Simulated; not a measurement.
**HfRh3: reading a single point**

```yaml
crystal:
  lattice:
    - [3.90593, 0.00000, 0.00000]
    - [0.00000, 3.90593, 0.00000]
    - [0.00000, 0.00000, 3.90593]
  atoms:
    - { symbol: Rh, position: [0.00000, 0.50000, 0.50000] }
    - { symbol: Rh, position: [0.50000, 0.00000, 0.50000] }
    - { symbol: Rh, position: [0.50000, 0.50000, 0.00000] }
    - { symbol: Hf, position: [0.00000, 0.00000, 0.00000] }
```

Single point with PBE, no spin polarisation. Cutoff 420 eV, PAW datasets, 9×9×9 Γ-centred k mesh, cold filling (width 0.1732 eV).

**Charges.** Bader charges in e: Hf +1.68, Rh -0.56. In the mean Hf gives up most and Rh takes most.
**Contacts.** Rh–Rh at 2.76 Å: least valence density 0.34 e/Å³ and ELF 0.29 there. Rh–Hf at 2.76 Å: least valence density 0.31 e/Å³ and ELF 0.20 there. These are pseudo-fields; inside the PAW spheres they differ from the all-electron ones.
**Stress.** The pressure is 7.1 GPa (compression positive), so with the atoms held at these fractions the cell would first expand.
**Electronic structure.** It is a metal, with about 3.8 states/eV a cell as the mean within 0.25 eV of the Fermi level, mostly Rh d (68 %) and Hf d (15 %).
**Formation energy.** -0.71 eV an atom against the elements' usual phases (free molecules for gases, crystals otherwise, with no correction for O₂ or N₂), so it is bound against them; other compounds may still compete. Relaxing would lower it.

Origin: a known structure type with other elements, at an estimated volume, so it need not be a known compound. Caveats: wide smearing.

Timing: the run behind this (4 atoms in its input) took 25 s on one thread (processor not recorded). The program was a development build.
